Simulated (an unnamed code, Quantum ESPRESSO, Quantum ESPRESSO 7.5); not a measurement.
# honeycomb ZnO, layer by layer

Wanted: polarisability and band edges of honeycomb ZnO, layer by layer.

Method: plane-wave DFT, PBEsol, GBRV ultrasoft pseudopotentials (geometry by the unnamed code with PAW datasets; geometry under PBE and PBE-D3(BJ)), in Quantum ESPRESSO 7.5.

**1. The starting structure**

The cell holds 2 atoms: 1 O and 1 Zn. Cell: a = 3.290 Å, b = 3.290 Å, c = 17.000 Å, α = 90.0°, β = 90.0°, γ = 120.0°. It derives from ZnO. Vacuum lies along c.

This sheet is a model structure: its symmetry is held, and its stability is not tested here.

**2. Relaxation with the unnamed code, 1 layer**

The geometry comes first, from a plane-wave PAW code, so that the later runs on this slab share one structure.

File input.yaml:

```yaml
crystal:
  lattice:
    - [3.29, 0.0, 0.0]
    - [-1.645, 2.8492235785, 0.0]
    - [0.0, 0.0, 17.0]
  atoms:
    - { symbol: O, position: [0.6666666667, 0.3333333333, 0.5] }
    - { symbol: Zn, position: [0.3333333333, 0.6666666667, 0.5] }
kpoints:
  mp_grid: { grid: [12, 12, 1] }
hamiltonian:
  xc: pbe
scf:
  occupations: { method: fermi_dirac, width: 0.05 }
  convergence: { dr2_threshold: 1.0e-08 }
efield:
  axis: 3
  dipole_correction: true
  ramp_position: 0.97
  ramp_width: 0.04
relax:
  f_tol: 0.01
  cell: { fix: [c, alpha, beta] }
output:
  write_potential: true
  write_density: true
  volumetric_format: npy
```

Run with:

```bash
dft run input.yaml --threads 4 --pin off --max-ram 8192MiB --backend cpu --events-out ev --progress --plain --runs-dir out
```

Numbers of over 12 decimals in the logs are rounded to 6 here.

Log:

```text
Warning: relax.cell: scf.convergence.dr2_threshold = 1e-8 eV is looser than the 2e-10 eV advised for a relaxation that steers and ends on the stress (1e-10 eV for each atom of the cell: 2). What an SCF threshold leaves in a stress goes as its square root, and in the free energy as the threshold itself, and one threshold admits the most on a small cell: [figures from the program's tests cut] Set scf.convergence.dr2_threshold to 2e-10 eV or tighter. The threshold is an SCF's pass mark: one that does not reach it within its budget of iterations ends unconverged, or closes short of it on a stop that the run arms, and scf.convergence.dr2_threshold's page says what that costs each kind of run
Engine: dft, aarch64-unknown-linux-gnu
Pseudopotentials: kind: paw
Pseudopotential: O, paw, valence charge 6, recommended cutoff 420 eV (normal), O.paw
Pseudopotential: Zn, paw, valence charge 12, recommended cutoff 420 eV (normal), Zn.paw
Functional definition: PBE
  parameter kappa = 0.804
  parameter beta = 0.066725
  exchange = pbe_x(kappa = kappa, mu = beta*pi^2/3)
  correlation = pbe_c(beta = beta)
Crystal: 2 atoms, lattice volume = 159.357 Å³
Basis set: ecut = 420 eV, 3165 PW (Γ), exchange–correlation on 48×48×240 points (8 copies of the dense FFT grid, shifted against one another)
Bands: 13, of which v1, the nominal top of the filled ones, is band 9 counted from 1 (8 counted from 0)
Symmetry: 6 space group operations
k-points: 19 of 144 (time reversal used)
Non-local potential: O, projectors of the file, l = 0: 2, l = 1: 2, l = 2: 1
Non-local potential: Zn, projectors of the file, l = 0: 2, l = 1: 2, l = 2: 3, l = 3: 1
PAW form: soft (Blöchl's): semilocal exchange-correlation on the pseudo side does not see the compensation charge
PAW one-centre angular grid: O, 110 points (default); XC on 64 Gauss nodes
PAW one-centre angular grid: Zn, 590 points (default); XC on 64 Gauss nodes
Initial density: superposition of atomic densities (neutral atoms: chi_scale 0, normalization atom), corrected by the library's trained network
Initial wavefunctions: pseudopotential atomic-orbital guess
Functional: x = pbe(κ = 0.804, μ = 0.219515), c = pbe(β = 0.066725)
SCF iter   1: F=—  HF=-3886.401176 eV  |F-HF|=—  |Δ(HF+E_count)|=         —  Δρ=1.99e-3  dr2=3.02e-3  ethr=1.77e-3  p=0.000 e·Å  D=4.85e-5 V/Å  ΔV_dip=-0.00 eV  dr2_dipole=2.48e-9  V_vac-E_F(+/−)=4.50/4.50 eV  ⟨swp⟩=6.4  Hψ=1545  notcnv=0
efield: sawtooth ramp at fractional position 0.9700 (set: `efield.ramp_position`, or a place that a band, a saddle search or an elastic batch's reference lends), width 0.0400; the density the first Hamiltonian is built on has a dipole p = 0.000 e·Å; the dipole correction subtracts the counter field D = 4.85e-5 V/Å, which shifts the + side's vacuum level by -0.00 eV against the − side's; the planar-averaged density in the ramp window peaks in size at 1.2e-5 e/Å³
preconditioner: auto → none  [insulator: Δε(μ)=1.660 eV  Ē_g=11.781 eV  σ=0.050 eV  W_gap=1.00  n_scr=10 (ndim 8)  ℏωp=12.5 eV  f_vac=0.781  D(μ)=0.00/eV (n_scr^D=0)  ε∞_Penn≈2.1]
SCF iter   2: F=—  HF=-3886.402204 eV  |F-HF|=—  |Δ(HF+E_count)|=   1.03e-3  Δρ=6.85e-4  dr2=4.93e-4  ethr=1.68e-5  p=0.000 e·Å  D=1.09e-5 V/Å  ΔV_dip=-0.00 eV  dr2_dipole=4.08e-13  V_vac-E_F(+/−)=4.43/4.43 eV  ⟨swp⟩=2.0  Hψ=621  notcnv=0
SCF iter   3: F=—  HF=-3886.402336 eV  |F-HF|=—  |Δ(HF+E_count)|=   1.32e-4  Δρ=4.68e-4  dr2=2.06e-4  ethr=2.74e-6  p=0.000 e·Å  D=1.17e-5 V/Å  ΔV_dip=-0.00 eV  dr2_dipole=1.26e-10  V_vac-E_F(+/−)=4.41/4.41 eV  ⟨swp⟩=2.0  Hψ=446  notcnv=0
SCF iter   4: F=—  HF=-3886.402576 eV  |F-HF|=—  |Δ(HF+E_count)|=   2.40e-4  Δρ=2.89e-4  dr2=7.12e-5  ethr=1.14e-6  p=0.000 e·Å  D=5.27e-6 V/Å  ΔV_dip=-0.00 eV  dr2_dipole=7.43e-11  V_vac-E_F(+/−)=4.40/4.40 eV  ⟨swp⟩=2.3  Hψ=431  notcnv=0
SCF iter   5: F=—  HF=-3886.402660 eV  |F-HF|=—  |Δ(HF+E_count)|=   8.37e-5  Δρ=7.03e-5  dr2=5.24e-6  ethr=3.96e-7  p=-0.000 e·Å  D=-4.78e-7 V/Å  ΔV_dip=0.00 eV  dr2_dipole=7.16e-12  V_vac-E_F(+/−)=4.39/4.39 eV  ⟨swp⟩=2.9  Hψ=461  notcnv=0
SCF iter   6: F=—  HF=-3886.402657 eV  |F-HF|=—  |Δ(HF+E_count)|=   2.62e-6  Δρ=8.40e-6  dr2=8.18e-8  ethr=2.91e-8  p=-0.000 e·Å  D=-3.05e-6 V/Å  ΔV_dip=0.00 eV  dr2_dipole=6.21e-13  V_vac-E_F(+/−)=4.38/4.38 eV  ⟨swp⟩=2.0  Hψ=457  notcnv=0
SCF iter   7: F=-3886.402658 eV  HF=-3886.402658 eV  |F-HF|=7.43e-9  |Δ(HF+E_count)|=   8.21e-7  Δρ=2.07e-6  dr2=4.95e-9  ethr=5.56e-11  p=-0.000 e·Å  D=-2.03e-6 V/Å  ΔV_dip=0.00 eV  dr2_dipole=2.10e-12  V_vac-E_F(+/−)=4.38/4.38 eV  ⟨swp⟩=8.0  Hψ=1486  notcnv=0
SCF 1 converged in 7 iterations: F = -3886.402658 eV  dr2 = 4.95e-9
  greatest PAW one-centre occupation: 0.988 electrons in one spin orbital (limit 2), on the Zn atom at site 1 (counted from 0), in its partial waves of l = 2
relax step   1: F+E_penalty+E_count = -3886.40265785 eV  Δ(F+E_penalty+E_count) = +0.000e0 eV  max|allowed force component| = 2.425e-6 eV/Å  Δτ_max = 0.0000 Å  P = -0.212 GPa  Ω = 159.357 Å³  fix = [c, alpha, beta]  reactions: c +0.000 GPa  (7 SCF iters, accepted)
Crystal: 2 atoms, lattice volume = 158.836 Å³
Initial density: handed on by an earlier stage of this run
Initial wavefunctions: those handed on with the density
iter 1 solved again at ethr=7.72e-7 eV; its pass at ethr=3.10e-3 eV (dr2=1.39e-4 eV) is discarded
SCF iter   1: F=—  HF=-3886.403807 eV  |F-HF|=—  |Δ(HF+E_count)|=         —  Δρ=2.88e-4  dr2=1.34e-4  ethr=7.72e-7  p=-0.000 e·Å  D=-2.04e-6 V/Å  ΔV_dip=0.00 eV  dr2_dipole=3.37e-12  V_vac-E_F(+/−)=4.38/4.38 eV  ⟨swp⟩=2.2  Hψ=1539  notcnv=0
efield: sawtooth ramp at fractional position 0.9700 (set: `efield.ramp_position`, or a place that a band, a saddle search or an elastic batch's reference lends), width 0.0400; the density the first Hamiltonian is built on has a dipole p = -0.000 e·Å; the dipole correction subtracts the counter field D = -2.04e-6 V/Å, which shifts the + side's vacuum level by +0.00 eV against the − side's; the planar-averaged density in the ramp window peaks in size at 4.0e-6 e/Å³
preconditioner: auto → none  [insulator: Δε(μ)=1.663 eV  Ē_g=11.956 eV  σ=0.050 eV  W_gap=1.00  n_scr=10 (ndim 8)  ℏωp=12.5 eV  f_vac=0.776  D(μ)=0.00/eV (n_scr^D=0)  ε∞_Penn≈2.1]
SCF iter   2: F=—  HF=-3886.403795 eV  |F-HF|=—  |Δ(HF+E_count)|=   1.20e-5  Δρ=2.65e-4  dr2=8.81e-5  ethr=7.47e-7  p=-0.000 e·Å  D=-3.43e-6 V/Å  ΔV_dip=0.00 eV  dr2_dipole=6.64e-13  V_vac-E_F(+/−)=4.36/4.36 eV  ⟨swp⟩=2.0  Hψ=418  notcnv=0
[...]
efield: sawtooth ramp at fractional position 0.9700 (set: `efield.ramp_position`, or a place that a band, a saddle search or an elastic batch's reference lends), width 0.0400; the density the first Hamiltonian is built on has a dipole p = -0.000 e·Å; the dipole correction subtracts the counter field D = -3.04e-6 V/Å, which shifts the + side's vacuum level by +0.00 eV against the − side's; the planar-averaged density in the ramp window peaks in size at 4.0e-6 e/Å³
preconditioner: auto → none  [insulator: Δε(μ)=1.667 eV  Ē_g=11.978 eV  σ=0.050 eV  W_gap=1.00  n_scr=10 (ndim 8)  ℏωp=12.5 eV  f_vac=0.776  D(μ)=0.00/eV (n_scr^D=0)  ε∞_Penn≈2.1]
SCF iter   2: F=—  HF=-3886.404581 eV  |F-HF|=—  |Δ(HF+E_count)|=   1.99e-5  Δρ=3.44e-4  dr2=1.48e-4  ethr=1.26e-6  p=-0.000 e·Å  D=-2.07e-6 V/Å  ΔV_dip=0.00 eV  dr2_dipole=3.45e-13  V_vac-E_F(+/−)=4.33/4.33 eV  ⟨swp⟩=2.0  Hψ=418  notcnv=0
SCF iter   3: F=—  HF=-3886.404546 eV  |F-HF|=—  |Δ(HF+E_count)|=   3.47e-5  Δρ=5.33e-5  dr2=2.12e-6  ethr=8.20e-7  p=-0.000 e·Å  D=-2.36e-6 V/Å  ΔV_dip=0.00 eV  dr2_dipole=7.98e-16  V_vac-E_F(+/−)=4.34/4.34 eV  ⟨swp⟩=2.4  Hψ=375  notcnv=0
SCF iter   4: F=—  HF=-3886.404554 eV  |F-HF|=—  |Δ(HF+E_count)|=   7.75e-6  Δρ=2.30e-5  dr2=5.04e-7  ethr=1.18e-8  p=-0.000 e·Å  D=-2.51e-6 V/Å  ΔV_dip=0.00 eV  dr2_dipole=1.21e-13  V_vac-E_F(+/−)=4.34/4.34 eV  ⟨swp⟩=2.1  Hψ=408  notcnv=0
SCF iter   5: F=-3886.404554 eV  HF=-3886.404554 eV  |F-HF|=3.49e-9  |Δ(HF+E_count)|=   3.18e-7  Δρ=2.88e-6  dr2=8.25e-9  ethr=5.56e-11  p=-0.000 e·Å  D=-2.33e-6 V/Å  ΔV_dip=0.00 eV  dr2_dipole=1.55e-16  V_vac-E_F(+/−)=4.34/4.34 eV  ⟨swp⟩=6.9  Hψ=1647  notcnv=0
SCF 3 converged in 5 iterations: F = -3886.404554 eV  dr2 = 8.25e-9
relax step   3: F+E_penalty+E_count = -3886.40455386 eV  Δ(F+E_penalty+E_count) = -7.743e-4 eV  max|allowed force component| = 2.670e-6 eV/Å  Δτ_max = 0.0000 Å  P = +0.004 GPa  Ω = 158.164 Å³  energy of the carried Pulay correction = +7.127e-4 eV  fix = [c, alpha, beta]  reactions: c +0.004 GPa  (5 SCF iters, accepted)
Initial wavefunctions: pseudopotential atomic-orbital guess (no wavefunctions were taken with the density)
iter 1 solved again at ethr=2.27e-7 eV; its pass at ethr=3.10e-3 eV (dr2=4.08e-5 eV) is discarded
SCF iter   1: F=—  HF=-3886.403895 eV  |F-HF|=—  |Δ(HF+E_count)|=         —  Δρ=2.40e-5  dr2=1.64e-7  ethr=2.27e-7  p=-0.000 e·Å  D=-2.33e-6 V/Å  ΔV_dip=0.00 eV  dr2_dipole=3.53e-15  V_vac-E_F(+/−)=4.34/4.34 eV  ⟨swp⟩=3.2  Hψ=2245  notcnv=0
efield: sawtooth ramp at fractional position 0.9700 (set: `efield.ramp_position`, or a place that a band, a saddle search or an elastic batch's reference lends), width 0.0400; the density the first Hamiltonian is built on has a dipole p = -0.000 e·Å; the dipole correction subtracts the counter field D = -2.33e-6 V/Å, which shifts the + side's vacuum level by +0.00 eV against the − side's; the planar-averaged density in the ramp window peaks in size at 4.0e-6 e/Å³
preconditioner: auto → none  [insulator: Δε(μ)=1.656 eV  Ē_g=11.966 eV  σ=0.050 eV  W_gap=1.00  n_scr=10 (ndim 8)  ℏωp=12.5 eV  f_vac=0.776  D(μ)=0.00/eV (n_scr^D=0)  ε∞_Penn≈2.1]
SCF iter   2: F=—  HF=-3886.403901 eV  |F-HF|=—  |Δ(HF+E_count)|=   6.03e-6  Δρ=1.37e-5  dr2=1.40e-7  ethr=9.10e-10  p=-0.000 e·Å  D=-2.29e-6 V/Å  ΔV_dip=0.00 eV  dr2_dipole=2.24e-15  V_vac-E_F(+/−)=4.34/4.34 eV  ⟨swp⟩=2.0  Hψ=418  notcnv=0
SCF iter   3: F=—  HF=-3886.403901 eV  |F-HF|=—  |Δ(HF+E_count)|=   5.23e-8  Δρ=9.20e-6  dr2=8.38e-8  ethr=7.76e-10  p=-0.000 e·Å  D=-2.33e-6 V/Å  ΔV_dip=0.00 eV  dr2_dipole=1.01e-15  V_vac-E_F(+/−)=4.34/4.34 eV  ⟨swp⟩=2.0  Hψ=418  notcnv=0
SCF iter   4: F=-3886.403901 eV  HF=-3886.403901 eV  |F-HF|=4.96e-10  |Δ(HF+E_count)|=   1.09e-8  Δρ=8.18e-7  dr2=2.93e-10  ethr=5.56e-11  p=-0.000 e·Å  D=-2.32e-6 V/Å  ΔV_dip=0.00 eV  dr2_dipole=3.31e-16  V_vac-E_F(+/−)=4.34/4.34 eV  ⟨swp⟩=6.7  Hψ=1661  notcnv=0
SCF 4 converged in 4 iterations: F = -3886.403901 eV  dr2 = 2.93e-10
relax step   4: F+E_penalty+E_count = -3886.40390101 eV  Δ(F+E_penalty+E_count) = +6.529e-4 eV  max|allowed force component| = 2.642e-6 eV/Å  Δτ_max = 0.0000 Å  P = -0.004 GPa  Ω = 158.164 Å³  fix = [c, alpha, beta]  reactions: c +0.000 GPa  stress off target by 5.42e-3 GPa on what of the cell is left free  SCF on the basis re-selected at this cell (its energy is not comparable with the rows above)  (4 SCF iters)
basis re-selected at this cell: Δ(F+E_penalty+E_count) = +6.529e-4 eV, ΔP = -0.007 GPa vs the last step (what re-selecting the basis moved, of the pressure what is left beyond the Pulay correction that the steps carried, after the strain that the cell walked since its last selection, with what the two solves' SCF thresholds leave and, on support functions, any second-order correction that the steps lacked; it is no m [...]
WARN: The output density's exchange-correlation potential varies sharply where the density is thin. Do not read a vacuum level from v_tot or v_xc, or from such a field of the output density. On a cell that repeats whose density bears no net charge and no dipole along the vacuum's axis use v_es (v_loc + v_h of the components); under efield.dipole_correction with no amplitude use v_es + v_field, which holds any externa [...]
SCF converged after 4 iterations
Free energy (F): -3886.403901 eV
Harris-Foulkes:  -3886.403901 eV  (|F-HF|=4.96e-10)
Internal energy: -3886.403901 eV  (E = F + TS)
E sigma→0 (E₀):  -3886.403901 eV
Fermi energy:    -2.476806 eV
Dipole field:    D = -0.000002 V/Å  (p = -0.000002 e·Å, saw-weighted, corrected)
Work function:   Φ+ = 4.3372 eV   Φ− = 4.3372 eV
Levels:          The Fermi level and band energies are counted from a zero that moves with the ramp; work functions are not
--- Per-component energies (eV) ---
  E_band       = -157.914878
  E_kinetic    = 304.160997
  E_local      = -9389.611028  (includes V_loc(G=0)·N_el)
  E_nonlocal   = 665.903990
  E_hartree    = 4421.092463
  E_xc         = -209.286440
  E_vxc        = -143.845766  (∫ρ·V_xc dr)
  E_paw        = -1988.489548  (= ΣΔE_a)
  E_vpaw       = -436.709837  (= ΣTr[D̂ρ^β])
  E_aug_tail   = 0.002109  (compensation charges beyond the density's cutoff)
  E_efield     = 0.000000  (sawtooth field / dipole correction)
  E_vefield    = 0.000007  (∫n·V_field dr)
  E_ewald      = 2309.823556
  E_smearing   = -0.000000  (= −TS)
  E_closure    = 0.000000  (closes the sum)
  Σ components = -3886.403901   (vs F -3886.403901, Δ=0.00e0)
--- Forces (eV/Å), atoms counted from 1 ---
  atom   1  O      0.00000000     0.00000000     0.00000264
  atom   2  Zn     0.00000000    -0.00000000    -0.00000265
  max |Σ_I F_I| component: 1.06e-8 eV/Å
--- Stress (GPa, compression-positive) ---
       -0.005421       0.000000       0.000000
        0.000000      -0.005421       0.000000
        0.000000       0.000000       0.000117
  P = ⅓ Tr σ = -0.0036 GPa (-0.036 kbar)
--- Band table (eV; the first three rows and the last of 19) ---
  k-point 0: bands = [... 5 lower, -8.0957, -5.8721, -3.3285, -3.3285, -1.6721, 1.1299, 1.7466, 2.7139]
  k-point 1: bands = [... 5 lower, -8.0984, -5.7549, -3.7282, -3.4476, -1.2766, 1.2155, 1.8856, 2.8571]
  k-point 2: bands = [... 5 lower, -8.0975, -5.4492, -4.5032, -3.7728, -0.5060, 1.4605, 2.2964, 3.2794]
  k-point 18: bands = [... 5 lower, -7.4490, -7.0717, -6.9910, -4.0673, 3.4850, 3.9493, 5.6149, 6.2765]
--- Relaxed structure (3 steps of the walk, 3 accepted, 1 SCFs on fresh bases) ---
  F+E_penalty+E_count = -3886.40390101 eV   max|allowed force component| = 2.642e-6 eV/Å   (the final SCF, on the basis selected at the relaxed cell)
  cell:  # Å, volume = 158.1635 Å³
    - [3.277656, -9.136331962966956e-19, 0]
    - [-1.638828, 2.838533, 0]
    - [0, 0, 17.0]
  atoms:
    - { symbol: O, position: [0.666667, 0.333333, 0.500000] }
    - { symbol: Zn, position: [0.333333, 0.666667, 0.500000] }
```

It took 3.5 s on 4 threads of Arm Neoverse V1, shared host; peak memory 0.42 GiB.

The steps of the relaxation:

```csv
step,energy less that of the first step (eV),largest force component (eV/Å),pressure (GPa),volume (Å³)
1,0.0000,0.0000,-0.21,159.36
2,-0.0011,0.0000,-0.12,158.84
3,-0.0019,0.0000,0.00,158.16
4*,-0.0012,0.0000,0.00,158.16
```

Relaxation steps marked * repeat the geometry before them on a plane-wave basis chosen anew for their cell, so energy and pressure can jump there.

Forces are held to the 6 operations that the run works with; a distortion that breaks them can't arise in this run.

```csv
cell as run,before,after,change
a (Å),3.290,3.278,-0.4 %
b (Å),3.290,3.278,-0.4 %
```

Final coordinates:

```xyz
2
Lattice="3.2777 0.0000 0.0000 -1.6388 2.8385 0.0000 0.0000 0.0000 17.0000" Properties=species:S:1:pos:R:3
O     1.6388    0.9462    8.5000
Zn    0.0000    1.8924    8.5000
```

This step gave:

```
free energy                                                      : -3886.4039 eV
Fermi energy                                                     : -2.477 eV
gap by band count                                                : 1.656 eV
symmetry operations                                              : 6
dipole along the normal                                          : -2.01e-6 e·Å
vacuum level at the upper face over a Fermi level inside the gap : 4.337 eV
vacuum level at the lower face over a Fermi level inside the gap : 4.337 eV
```

[end of part 1 of 7]

[Logs are printed without paths, hosts, clocks, repeated set-up lines and the standing remarks that a program may print on its own settings, such as how far it seeks lower states.]

[Hosts, paths, dates, database ids (printed as entryN), source tags and the programs' standing remarks are cut or masked in the printed files.]

[Maps of the electrostatic potential energy from the unnamed code leave out the sawtooth potential of an applied field or a dipole correction, so their vacuum need not be flat; planar profiles and work functions include it.]
